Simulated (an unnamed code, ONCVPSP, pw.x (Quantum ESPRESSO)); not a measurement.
## Equation-of-state test of one ONCV potential (rubidium (Rb))

| Item | Value |
| --- | --- |
| Element | Rb |
| Generator | ONCVPSP 4.0.1.1 (patched build) |
| Type | optimised norm-conserving Vanderbilt (ONCV) |
| Functional | PBE |
| Relativity | scalar-relativistic |
| Frozen core | [Kr] |
| Valence charge | 1 |
| Reference configuration | 4d0.5 5s0.5 |
| Partial waves | 5s: rc 3.55 bohr, ncon 5, nbas 8, qcut 2.2 1/bohr, 2 projectors, debl 2 Ha; p scattering state at 0.12 Ha: rc 3.55 bohr, ncon 4, nbas 7, qcut 2 1/bohr, local; 4d: rc 4.00 bohr, ncon 4, nbas 7, qcut 2.6 1/bohr, 2 projectors, debl 2.1 Ha |
| Local potential | the p channel |
| Core correction | none |

Atomic tests: cutoffs needed: 2.7 Ha and 8.8 Ha (the cutoffs (Ha) at which the residual kinetic energy of the hardest occupied pseudo-wave falls to 1 and 0.1 mHa per electron) The cutoffs count occupied waves only; projector 2 of the s channel, the hardest unoccupied one, needs 15 Ha at the loose tolerance.; ghost test: no bound ghost flagged; GHOST(+) flagged for s at 44.8 eV; configuration tests: 2 of 4 tests not solved or not reliable.

Crystal test: diamond Rb in pw.x 7.5, no spin, 8³ k-points, Fermi–Dirac smearing 0.01 Ry, cutoffs 35/140 Ry. The lattice is a test structure that the element need not adopt, and mesh and smearing are coarse.

pw.x input:

```
&control
  calculation='scf', prefix='x', pseudo_dir='./', outdir='./tmp', tstress=.true., disk_io='none'
/
&system
  ibrav=0, nat=2, ntyp=1, ecutwfc=35, ecutrho=140, nbnd=8,
  occupations='smearing', smearing='fd', degauss=0.01
/
&electrons
  conv_thr=1e-09, mixing_beta=0.4, electron_maxstep=70
/
ATOMIC_SPECIES
Rb 1.0 Rb.UPF
CELL_PARAMETERS angstrom
  0.00000000 5.21356174 5.21356174
  5.21356174 0.00000000 5.21356174
  5.21356174 5.21356174 0.00000000
ATOMIC_POSITIONS crystal
Rb 0.0000 0.0000 0.0000
Rb 0.2500 0.2500 0.2500
K_POINTS automatic
8 8 8 0 0 0
```

```bash
pw.x < Rb.scf.in > Rb.scf.out
```

Task: How does the run end?

Result: Failed (allocate_radial_grid: mesh>ndmx). The generator flags a localised state at positive energy (s at 45 eV). Atomic configuration tests: 2 of 4 tests not solved or not reliable. The log shows:

```
Error in routine allocate_radial_grid (1):
     mesh>ndmx
```
